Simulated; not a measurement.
## Sc on Pb(111): change of the work function

Wanted: Δφ(θ) for Sc/Pb(111), starting from the fcc site.

Main program and level: unnamed code; plane-wave DFT, PBE, built-in PAW.

Report form: the programs' logs are mostly left out.

**1. The starting structure**

The cell holds 4 atoms: 4 Pb. Cell: a = 3.500 Å, b = 3.500 Å, c = 26.574 Å, α = 90.0°, β = 90.0°, γ = 60.0°. Vacuum lies along c.

**2. The clean slab**

The bare slab comes first, as the zero from which every change is counted. The two lowest layers are held at bulk places and the upper ones relax. The dipole correction removes the false field that a one-sided slab makes across the periodic vacuum, so each face gets a flat vacuum level of its own.

Input file input.yaml:

```yaml
crystal:
  lattice:
    - [3.5001785669, 0.0, 0.0]
    - [1.7500892834, 3.0312435567, 0.0]
    - [0.0, 0.0, 26.5736514975]
  atoms:
    - { symbol: Pb, position: [0.0, 0.0, 0.3386813438] }
    - { symbol: Pb, position: [0.3333333333, 0.3333333333, 0.4462271146] }
    - { symbol: Pb, position: [0.6666666667, 0.6666666667, 0.5537728854] }
    - { symbol: Pb, position: [0.0, 0.0, 0.6613186562] }
kpoints:
  mp_grid: { grid: [10, 10, 1] }
hamiltonian:
  xc: pbe
scf:
  occupations: { method: fermi_dirac, width: 0.1 }
  convergence: { dr2_threshold: 1.0e-08 }
efield:
  axis: 3
  dipole_correction: true
  ramp_position: 0.97
  ramp_width: 0.06
relax:
  f_tol: 0.02
  max_steps: 60
  constraints: [{ sites: [0, 1] }]
output:
  write_potential: true
  write_density: true
  volumetric_format: npy
```

Run with:

```bash
> dft run input.yaml --threads 4 --pin off --max-ram 12288MiB --backend cpu --events-out ev --progress --plain --runs-dir out
```

The job ended after 6.6 s (4 threads of Arm Neoverse V2, shared host; peak memory 0.58 GiB; 25 s of CPU time).

The steps of the relaxation:

```tsv
step	energy less that of the first step (eV)	largest force component (eV/Å)
1	0.0000	0.2121
2	-0.0124	0.0483
3	-0.0130	0.0023
```

The run keeps the 6 symmetry operations that it works with, so distortions that break them were not tested.

The atoms that moved most (Å):

```tsv
atom	dx	dy	dz	length
Pb3	0.000	0.000	0.152	0.152
Pb4	0.000	0.000	0.109	0.109
```

Numbers from this step:

- energy at zero smearing: -47625.3114 eV
- work function, upper face: 3.748 eV
- dipole along the normal: -3.20e-4 e·Å

Running mean over 2.858 Å of the planar mean; the ramp of the sawtooth is left out. Electron's electrostatic potential energy less the Fermi level against z:

```tsv
z (Å)	electron's electrostatic potential energy less the Fermi level (eV)
3.5	3.74
4.0	3.74
4.5	3.74
5.0	3.73
5.5	3.70
6.0	3.59
6.5	3.24
7.0	1.92
7.5	-0.569
8.0	-3.19
8.5	-4.90
9.0	-5.37
9.5	-5.45
10.0	-5.47
10.5	-5.49
11.0	-5.49
11.5	-5.48
12.0	-5.42
12.5	-5.17
13.0	-4.76
13.5	-4.71
14.0	-4.95
14.5	-5.36
15.0	-5.49
15.5	-5.61
16.0	-5.71
16.5	-5.71
17.0	-5.60
17.5	-5.45
18.0	-5.16
18.5	-3.98
19.0	-1.54
19.5	1.10
20.0	2.93
20.5	3.51
21.0	3.68
21.5	3.73
22.0	3.74
22.5	3.75
23.0	3.75
```

The relaxation took 3 steps and lowered the energy by 0.013 eV; the largest force on the free atoms ends at 0.0023 eV/Å.

The work function of the upper face is 3.75 eV.

**3. The covered slab, k-mesh 5×5×1, coverage 0.25 ML**

System of this step: Sc/Pb(111). The cell holds 17 atoms: 16 Pb and 1 Sc. Cell: a = 7.000 Å, b = 7.000 Å, c = 29.314 Å, α = 90.0°, β = 90.0°, γ = 60.0°. Vacuum lies along c.

The clean slab as it ended is repeated in the plane and the adsorbate is set on one face; the cell's size fixes the coverage, and the k-mesh shrinks with it to keep the sampling density about even. Adsorbate and upper layers relax, since the dipole depends on the height.

Input file input.yaml:

```yaml
crystal:
  lattice:
    - [7.0003571338, 1.0e-10, 0.0]
    - [3.5001785668, 6.0624871134, 0.0]
    - [0.0, 0.0, 29.3137668946]
  atoms:
    - { symbol: Pb, position: [0.0, 0.0, 0.3070229777] }
    - { symbol: Pb, position: [0.1666666667, 0.1666666667, 0.4045158671] }
    - { symbol: Pb, position: [0.3333333333, 0.3333333333, 0.5071787413] }
    - { symbol: Pb, position: [0.0, 0.0, 0.6032031443] }
    - { symbol: Pb, position: [0.0, 0.5, 0.3070229777] }
    - { symbol: Pb, position: [0.1666666667, 0.6666666667, 0.4045158671] }
    - { symbol: Pb, position: [0.3333333333, 0.8333333333, 0.5071787413] }
    - { symbol: Pb, position: [0.0, 0.5, 0.6032031443] }
    - { symbol: Pb, position: [0.5, 0.0, 0.3070229777] }
    - { symbol: Pb, position: [0.6666666667, 0.1666666667, 0.4045158671] }
    - { symbol: Pb, position: [0.8333333333, 0.3333333333, 0.5071787413] }
    - { symbol: Pb, position: [0.5, 0.0, 0.6032031443] }
    - { symbol: Pb, position: [0.5, 0.5, 0.3070229777] }
    - { symbol: Pb, position: [0.6666666667, 0.6666666667, 0.4045158671] }
    - { symbol: Pb, position: [0.8333333333, 0.8333333333, 0.5071787413] }
    - { symbol: Pb, position: [0.5, 0.5, 0.6032031443] }
    - { symbol: Sc, position: [0.1666666667, 0.1666666667, 0.6929770223] }
kpoints:
  mp_grid: { grid: [5, 5, 1] }
hamiltonian:
  xc: pbe
scf:
  occupations: { method: fermi_dirac, width: 0.1 }
  convergence: { dr2_threshold: 1.0e-08 }
efield:
  axis: 3
  dipole_correction: true
  ramp_position: 0.97
  ramp_width: 0.06
relax:
  f_tol: 0.02
  max_steps: 60
  constraints: [{ sites: [0, 1, 4, 5, 8, 9, 12, 13] }]
output:
  bader: true
  dos: { projected: true, e_range: [-8, 4] }
  write_potential: true
  write_density: true
  volumetric_format: npy
  elf: true
```

Run time: 2.9 min. Hardware: 4 threads; peak memory 3.8 GiB; 11 min of CPU time.

Step by step:

```tsv
step	energy less that of the first step (eV)	largest force component (eV/Å)
1	0.0000	1.2525
2	-0.2712	0.9405
3	-0.4073	0.2100
4	-0.4529	0.1021
5	-0.4638	0.0831
6	-0.4668	0.0071
```

The run keeps the 6 symmetry operations that it works with, so distortions that break them were not tested.

The atoms that moved most (Å):

```tsv
atom	dx	dy	dz	length
Sc17	0.000	0.000	-0.696	0.696
Pb15	0.000	0.000	-0.142	0.142
Pb4	-0.099	-0.057	-0.064	0.131
Pb8	0.000	0.115	-0.064	0.131
Pb12	0.099	-0.057	-0.064	0.131
Pb16	0.000	0.000	0.121	0.121
Pb11	-0.016	0.009	0.007	0.019
Pb3	0.016	0.009	0.007	0.019
```

The relaxed structure:

```
Pb Sc
1.0
     7.00036    0.00000    0.00000
     3.50018    6.06249    0.00000
     0.00000    0.00000   29.31377
Pb Sc
16 1
Direct
  0.00000 0.00000 0.30702
  0.16667 0.16667 0.40452
  0.33484 0.33484 0.50740
  0.99055 0.99055 0.60101
  0.00000 0.50000 0.30702
  0.16667 0.66667 0.40452
  0.33484 0.83031 0.50740
  0.99055 0.51891 0.60101
  0.50000 0.00000 0.30702
  0.66667 0.16667 0.40452
  0.83031 0.33484 0.50740
  0.51891 0.99055 0.60101
  0.50000 0.50000 0.30702
  0.66667 0.66667 0.40452
  0.83333 0.83333 0.50234
  0.50000 0.50000 0.60734
  0.16667 0.16667 0.66924
```

This step gave:

* energy at zero smearing: -192634.9741 eV
* work function, upper face: 2.712 eV
* work function, lower face: 3.665 eV
* dipole along the normal: 0.2236 e·Å
* step between the vacuum levels: -0.9535 eV

Running mean over 2.858 Å of the planar mean; the ramp of the sawtooth is left out. Electron's electrostatic potential energy less the Fermi level against z:

```tsv
z (Å)	electron's electrostatic potential energy less the Fermi level (eV)
4	3.66
5	3.65
6	3.51
7	1.86
8	-3.23
9	-5.39
10	-5.48
11	-5.50
12	-5.45
13	-4.96
14	-5.14
15	-5.56
16	-5.67
17	-5.55
18	-5.78
19	-3.39
20	0.466
21	1.61
22	2.48
23	2.67
24	2.70
25	2.71
26	2.71
```

The density of states has structure finer than the step of the table below, so its rows give means over 0.25 eV, whole bins alone (the curve runs from -8 to 1.98 eV). Peaks (eV: height): -7.850: 27.3, -7.280: 47.4, -6.830: 86.5, -0.570: 26.8, 0.630: 35.4, 0.720: 31.3, 1.560: 29.2.

Density of states against energy, zero at the Fermi level; means over each step:

```tsv
energy (eV)	density of states (states/eV a cell)
-7.75	9.01
-7.50	7.88
-7.25	17.2
-7.00	11.6
-6.75	12.7
-6.50	0
-6.25	0
-6.00	0
-5.75	0
-5.50	0
-5.25	0
-5.00	0
-4.75	0
-4.50	0
-4.25	0
-4.00	0.00789
-3.75	1.18
-3.50	3.67
-3.25	4.18
-3.00	6.14
-2.75	10.8
-2.50	12.6
-2.25	13.2
-2.00	14.3
-1.75	11.9
-1.50	10.6
-1.25	10.5
-1.00	4.87
-0.75	6.18
-0.50	8.93
-0.25	11.9
0.00	13.0
0.25	12.8
0.50	16.3
0.75	21.6
1.00	11.7
1.25	11.7
1.50	20.6
1.75	16.3
```

Projected DOS per atom over height of the atomic layer and energy from the Fermi level. Layers: Pb4 Pb4 Pb4 Pb4 Sc from below.

Ten even steps from '_' (0.0 states/eV) to '@' (7.8 states/eV), each cell a mean:
```
..______..
________::
________@@
________**
________--
________..
__________
__________
..________
__....____
__________
__________
__________
__________
__________
__________
__________
__________
__________
__________
..________
..____..__
```
Columns: height of the atomic layer (Å) from 9 to 19.6 (not evenly spaced); rows upwards: energy from the Fermi level (eV) from -7.96 to 1.95.

Valence density in the ca plane at fractional y = 0.167, with atoms of Pb and Sc within 0.2 Å of it. It is the smooth field of the valence electrons, not physical close to the nuclei.

Ten steps, logarithmic in the rise over the least value, from '0' (0.0 e/Å³) to '9' (8.7 e/Å³), each cell a mean:
```
11222111123343211233332111000000000000000000
11111111123443222234332110000000000000000000
11222211123333211233322100000000000000000000
23455321112222111222221100000000000000000000
24677632111211111112211000000000000000000000
35899742111111111111111000000000000000000000
36899742111111101111111000000000000000000000
24788642111111111111111000000000000000000000
23455421112222111122221100000000000000000000
12232211122333211233321100000000000000000000
11111111123443222234332110000000000000000000
11122111123443221233332111000000000000000000
12333321112332211122222222110000000000000000
23566532111222111112222456521000000000000000
35798742111111110111123688741000000000000000
36899752111111100111123799852000000000000000
35899742111111100111123689841000000000000000
24676532111221111112222466521000000000000000
12344321112332211122222222210000000000000000
```
Columns run along c (16.0 Å, from fractional 0.37 to 0.91 of the cell), rows up along a (7.0 Å). Atoms in or near the plane, at fractional coordinates: Pb at (0.40, 0.17), Pb at (0.40, 0.67), Sc at (0.67, 0.17).

ELF in the ca plane at fractional y = 0.167, with atoms of Pb and Sc within 0.2 Å of it. It is the smooth field of the valence electrons, not physical close to the nuclei.

Ten even steps from '0' (0.00) to '9' (0.71), each cell a mean:
```
33333322245554433444556531112345432100000000
22333222345555433445556653222333211000000000
33444432244554433444455544322111100000000000
34555543234444323344444332211000000000000000
45433554223333222333333221100000000000000000
45200354322222111223332211000000000000000000
45200354322222111223332211000000000000000000
45422554323332212233333221100000000000000000
34555543234444323344444332111000000000000000
33444432244554433444455543321111100000000000
23333222345555433445556654222232211000000000
33333322245554433445556531112344432100000000
34455442234444322344555211101356653210000000
45545553223443222234442378621257775321000000
45311454222322111123322888961157876421000000
45100354322222111123323952871147886421000000
45301454322222111123322887961147886421000000
45544553223433222234442489731257875321000000
34455542234444322344554222101356654210000000
```
Columns run along c (16.0 Å, from fractional 0.37 to 0.91 of the cell), rows up along a (7.0 Å). Atoms in or near the plane, at fractional coordinates: Pb at (0.40, 0.17), Pb at (0.40, 0.67), Sc at (0.67, 0.17).

Electrostatic potential energy in the ca plane at fractional y = 0.167, with atoms of Pb and Sc within 0.2 Å of it. With pseudopotentials it is smooth inside the atoms' cores, unlike the true potential.

Values in eV, 10 rows by 16 columns, each cell a mean:
```
  4   2   4   1  -9   2  -1  -4   3   3   4   5   5   6   6   6
  1  -6   3   2  -4   3   1  -2   5   5   5   6   6   6   6   6
-16 -34  -8   4   3   5   4   4   6   6   6   6   6   6   6   6
-20 -30 -12   5   4   5   5   4   6   6   6   6   6   6   6   6
 -5 -20   0   3   0   4   2   1   5   6   6   6   6   6   6   6
  4   2   4   1  -9   2  -1  -4   4   4   5   5   6   6   6   6
  1  -6   3   2  -3   3   2   0  -1  -3   2   5   5   6   6   6
-16 -34  -8   4   3   5   5   3 -18 -28  -2   4   5   6   6   6
-21 -30 -12   5   4   5   6   3 -23 -33  -3   4   5   6   6   6
 -5 -20   0   3   0   4   3   2  -6 -12   1   5   5   6   6   6
```
Columns run along c (16.0 Å, from fractional 0.37 to 0.91 of the cell; values clipped at the 3rd and 97th percentile), rows up along a (7.0 Å). Atoms in or near the plane, at fractional coordinates: Pb at (0.40, 0.17), Pb at (0.40, 0.67), Sc at (0.67, 0.17).

The relaxation took 6 steps and lowered the energy by 0.47 eV; the largest force on the free atoms ends at 0.0071 eV/Å.

By hand: a sheet of dipoles makes a step −p/(ε₀A) in the electron's potential. With e/ε₀ = 180.95 V·Å, p = 0.2236 e·Å and A = 42.44 Å², that is −180.95 × (0.2236) / 42.44 = -0.954 eV, and the two vacuum levels of the run differ by -0.954 eV.

The covered face has 2.71 eV, -1.04 eV against the clean one; the bare back face has moved by -0.08 eV, a measure of how thin the slab is.

**4. Adsorbate added, k-mesh 5×5×1, coverage 0.5 ML**

System of this step: Sc/Pb(111). The cell holds 18 atoms: 16 Pb and 2 Sc. Cell: a = 7.000 Å, b = 7.000 Å, c = 29.314 Å, α = 90.0°, β = 90.0°, γ = 60.0°. Vacuum lies along c.

Another coverage, to see how the dipoles act on each other as their distance changes.

input.yaml: that of step 3 with these lines changed.

```diff
@@ -23,2 +23,3 @@
     - { symbol: Sc, position: [0.1666666667, 0.1666666667, 0.6929770223] }
+    - { symbol: Sc, position: [0.6666666667, 0.1666666667, 0.6929770223] }
 kpoints:
@@ -45,2 +46 @@
   volumetric_format: npy
-  elf: true
```

Wall time 30 min (4 threads); peak memory 4.4 GiB.

The steps of the relaxation (22 of 36):

```tsv
step	energy less that of the first step (eV)	largest force component (eV/Å)
1	0.0000	0.8222
3	-0.3671	0.2096
4	-0.3815	0.0202
6	-0.3833	0.0137
8	-0.3907	0.0422
9	-0.4013	0.1090
11	-0.4628	0.1512
13	-0.5935	0.1182
14	-0.6654	0.1381
16	-0.7954	0.1974
18	-0.8583	0.0376
19	-0.8722	0.1155
21	-0.8867	0.0372
23	-0.9347	0.1391
24	-0.9873	0.2461
26	-1.2104	0.0894
28	-1.4026	0.2179
29	-1.5417	0.1120
31	-1.6526	0.0627
33	-1.7201	0.0659
34	-1.7399	0.0257
36	-1.7458	0.0166
```

Relaxation step 20 was tried and not accepted.

Forces are held to the 4 operations that the run works with; a distortion that breaks them can't arise in this run.

The atoms that moved most (Å):

```tsv
atom	dx	dy	dz	length
Pb16	0.000	-0.843	2.471	2.611
Pb8	0.000	-0.843	2.471	2.611
Pb15	0.000	-1.362	2.189	2.578
Pb7	0.000	-1.362	2.189	2.578
Sc17	0.000	-1.844	-0.620	1.946
Sc18	0.000	-1.844	-0.620	1.946
Pb12	0.000	0.552	-0.178	0.579
Pb4	0.000	0.552	-0.178	0.579
```

Final coordinates:

```xyz
18
Lattice="7.0004 0.0000 0.0000 3.5002 6.0625 0.0000 0.0000 0.0000 29.3138" Properties=species:S:1:pos:R:3
Pb    0.0000    0.0000    9.0000
Pb    1.7501    1.0104   11.8579
Pb    3.5002    2.1600   14.7475
Pb    0.0000    0.5515   17.5046
Pb    1.7501    3.0312    9.0000
Pb    3.5002    4.0417   11.8579
Pb    5.2503    3.6900   17.0564
Pb    1.7501    2.1879   20.1533
Pb    3.5002    0.0000    9.0000
Pb    5.2503    1.0104   11.8579
Pb    7.0004    2.1600   14.7475
Pb    3.5002    0.5515   17.5046
Pb    5.2503    3.0312    9.0000
Pb    7.0004    4.0417   11.8579
Pb    8.7504    3.6900   17.0564
Pb    5.2503    2.1879   20.1533
Sc    1.7501   -0.8339   19.6940
Sc    5.2503   -0.8339   19.6940
```

Numbers from this step:

```
energy at zero smearing        : -194771.2947 eV
work function, upper face      : 3.667 eV
work function, lower face      : 3.645 eV
dipole along the normal        : -0.005166 e·Å
step between the vacuum levels : 0.02203 eV
```

The density of states has structure finer than the step of the table below, so its rows give means over 0.5 eV, whole bins alone (the curve runs from -8 to 1.98 eV). Peaks (eV: height): -7.22: 22.7, -6.95: 30.3, -1.86: 24.0, -0.81: 34.2, 0.93: 25.0, 1.38: 28.6, 1.50: 34.3.

The density of states by energy, zero at the Fermi level; means over each step:

```tsv
energy (eV)	density of states (states/eV a cell)
-7.5	8.99
-7.0	10.5
-6.5	3.17
-6.0	0
-5.5	0
-5.0	0
-4.5	0
-4.0	0
-3.5	2.07
-3.0	7.22
-2.5	9.56
-2.0	15.0
-1.5	12.1
-1.0	13.9
-0.5	9.26
0.0	14.4
0.5	12.0
1.0	14.9
1.5	21.9
```

Projected DOS per atom over height of the atomic layer and energy from the Fermi level. Layers: Pb4 Pb4 Pb2 Pb4 Sc2 Pb2 from below.

Values in states/eV, 22 rows by 6 columns, each cell a mean:
```
0.80 0.67 0.64 0.60 3.50 0.74
0.92 0.56 0.89 0.64 4.09 0.57
0.64 0.51 0.61 0.47 2.89 0.39
0.57 0.58 0.34 0.45 2.00 0.47
0.74 0.71 0.51 0.55 1.63 0.74
0.33 0.23 0.56 0.44 1.06 0.84
0.72 0.63 0.72 0.62 0.86 1.01
0.64 0.62 0.56 0.69 0.44 1.00
0.80 0.81 0.77 0.76 0.44 0.99
0.78 0.81 0.58 0.69 0.28 0.60
0.40 0.48 0.50 0.64 0.28 0.32
0.20 0.30 0.31 0.43 0.21 0.19
0.02 0.03 0.04 0.04 0.01 0.00
0.00 0.00 0.00 0.00 0.00 0.00
0.00 0.00 0.00 0.00 0.00 0.00
0.00 0.00 0.00 0.00 0.00 0.00
0.00 0.00 0.00 0.00 0.00 0.00
0.00 0.00 0.00 0.00 0.00 0.00
0.02 0.05 0.20 0.10 0.01 0.08
0.65 0.65 0.70 0.50 0.07 0.60
0.69 0.66 0.58 0.70 0.08 0.56
0.71 0.63 0.54 0.74 0.12 0.91
```
Columns: height of the atomic layer (Å) from 9 to 20.2 (not evenly spaced); rows upwards: energy from the Fermi level (eV) from -7.96 to 1.95.

The relaxation took 36 steps and lowered the energy by 1.7 eV; the largest force on the free atoms ends at 0.017 eV/Å.

The covered face has 3.67 eV, -0.08 eV against the clean one; the bare back face has moved by -0.10 eV, a measure of how thin the slab is. The added atoms end 0.5 Å under the highest substrate atom on average, so this is no overlayer any more.

**5. The covered slab, k-mesh 10×10×1, coverage 1 ML**

System of this step: Sc/Pb(111). The cell holds 5 atoms: 4 Pb and 1 Sc. Cell: a = 3.500 Å, b = 3.500 Å, c = 29.314 Å, α = 90.0°, β = 90.0°, γ = 60.0°. Vacuum lies along c.

input.yaml, the sections that differ from step 4:

```yaml
crystal:
  lattice:
    - [3.5001785669, 0.0, 0.0]
    - [1.7500892834, 3.0312435567, 0.0]
    - [0.0, 0.0, 29.3137668946]
  atoms:
    - { symbol: Pb, position: [0.0, 0.0, 0.3070229777] }
    - { symbol: Pb, position: [0.3333333333, 0.3333333333, 0.4045158671] }
    - { symbol: Pb, position: [0.6666666667, 0.6666666667, 0.5071787413] }
    - { symbol: Pb, position: [0.0, 0.0, 0.6032031443] }
    - { symbol: Sc, position: [0.3333333333, 0.3333333333, 0.6929770223] }
kpoints:
  mp_grid: { grid: [10, 10, 1] }
relax:
  f_tol: 0.02
  max_steps: 60
  constraints: [{ sites: [0, 1] }]
output:
  bader: true
  write_potential: true
  write_density: true
  volumetric_format: npy
# hamiltonian, scf, efield: as in step 4
```

Wall time 16 s (4 threads); peak memory 0.69 GiB.

Relaxation path:

```tsv
step	energy less that of the first step (eV)	largest force component (eV/Å)
1	0.0000	0.4270
2	-0.0298	0.0245
3	-0.0302	0.0085
```

The run keeps the 6 symmetry operations that it works with, so distortions that break them were not tested.

The atoms that moved most (Å):

```tsv
atom	dx	dy	dz	length
Sc5	0.000	0.000	-0.091	0.091
Pb4	0.000	0.000	0.058	0.058
Pb3	0.000	0.000	-0.040	0.040
```

Running mean over 2.858 Å of the planar mean; the ramp of the sawtooth is left out. Table of electron's electrostatic potential energy less the Fermi level by z:

```tsv
z (Å)	electron's electrostatic potential energy less the Fermi level (eV)
4	3.69
5	3.68
6	3.54
7	1.88
8	-3.21
9	-5.37
10	-5.48
11	-5.49
12	-5.45
13	-4.99
14	-5.18
15	-5.49
16	-5.15
17	-5.15
18	-5.70
19	-6.62
20	-4.81
21	-3.56
22	0.883
23	3.05
24	3.39
25	3.43
26	3.44
```

The relaxation took 3 steps and lowered the energy by 0.030 eV; the largest force on the free atoms ends at 0.0085 eV/Å.

The covered face has 3.44 eV, -0.31 eV against the clean one; the bare back face has moved by -0.05 eV, a measure of how thin the slab is.

**6. Work function against coverage**

This step: plane-wave DFT, PBE, built-in PAW; work function against coverage.

The runs are now put side by side.

Numbers from this step:

```yaml
work_function_of_the_clean_face: 3.748 eV
largest_change_of_the_work_function: -1.036 eV
```

Table of work function of the covered face by coverage:

```tsv
coverage (adsorbates/nm²)	work function of the covered face (eV)
0.00	3.75
2.36	2.71
4.71	3.67
9.43	3.44
```

The dipole per adsorbate comes from the change of the cell's dipole. Coverage, by row:

```tsv
coverage (1/nm²)	coverage (ML)	work function (eV)	change (eV)	dipole per adsorbate, positive end outwards (debye)	mean height of the added atoms over the highest substrate atom (Å)
2.356	0.25	2.712	-1.036	1.08	1.814
4.713	0.5	3.667	-0.08077	-0.009	-0.4593
9.425	1	3.44	-0.3079	0.073	2.483
```

(Continued in part 2 of 2.)

[Logs are printed without paths, hosts, clocks, repeated set-up lines and the standing remarks that a program may print on its own settings, such as how far it seeks lower states.]

[Hosts, paths, dates, database ids (printed as entryN), source tags and the programs' standing remarks are cut or masked in the printed files.]

[Maps of the electrostatic potential energy from the program leave out the sawtooth potential of an applied field or a dipole correction, so their vacuum need not be flat; planar profiles and work functions include it.]

[The density of states shown here was stored with 400 of the rows of the run's finer table, so its peaks can read low, often by over a quarter, or be missed, and its means over a window can be off by a tenth or more.]
